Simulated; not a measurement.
Put HgTe in P6_3/mmc (No. 194): Hg on 2c; Te on 2d. A trial structure of HgTe was built thus: sheets of the CuSb type stacked in turn (elements of the layers in order: HgTe (CuSb type), HgTe (CuSb type)). A sheet's type names the database crystal that the layer was cut from.

Computed with DFT PBE+D3(BJ), scalar-relativistic, plane waves, PAW. Cutoff 420 eV, Γ-centred mesh, Gaussian smearing, no spin polarisation.

Formation energies are uncorrected and refer to the elements' standard structures at the same level. The references include crystalline Hg.

Question: Which cell and coordinates does it relax to?

Answer:

Space group P6_3/mmc (No. 194). a = 4.859 Å, b = 4.859 Å, c = 6.736 Å, α = 90.00°, β = 90.00°, γ = 120.00°
```csv
atom,site,symmetry,x,y,z
Hg,2c,-6m2,0.6667,0.3333,0.7500
Te,2d,-6m2,0.3333,0.6667,0.7500
```

Around Hg lie 3 Te at 2.81 Å and 2 Te at 3.37 Å; Te has 3 Hg at 2.81 Å and 2 Hg at 3.37 Å. Another local minimum with the same sites may exist.

Question: And its energy and gap?

Answer: The formation energy is +0.05 eV/atom. The gap on the 12×12×8 mesh of the 4-atom cell is 0 eV (a metal). A positive value: parting into the elements would lower its energy.

The last run used Gaussian smearing of 0.10 eV. Spin–orbit coupling, which can matter for Hg and Te, is left out. Symmetry constrained the relaxation, so the result can be a saddle point.

Wall time of the runs with 4 atoms in the input, where recorded: PBE+D3(BJ) single point, 4.5 s; PBE+D3(BJ) cell relaxation (3 runs), 31 s to 2.5 min each. They ran on one thread of Arm Neoverse V2. Launch command: `dft run input.yaml --threads 1 --pin off --max-ram 2048MiB --backend cpu --events-out ev --progress --plain --runs-dir out`. Each time covers all that its run computed. The hosts were shared, and the program was a development build.
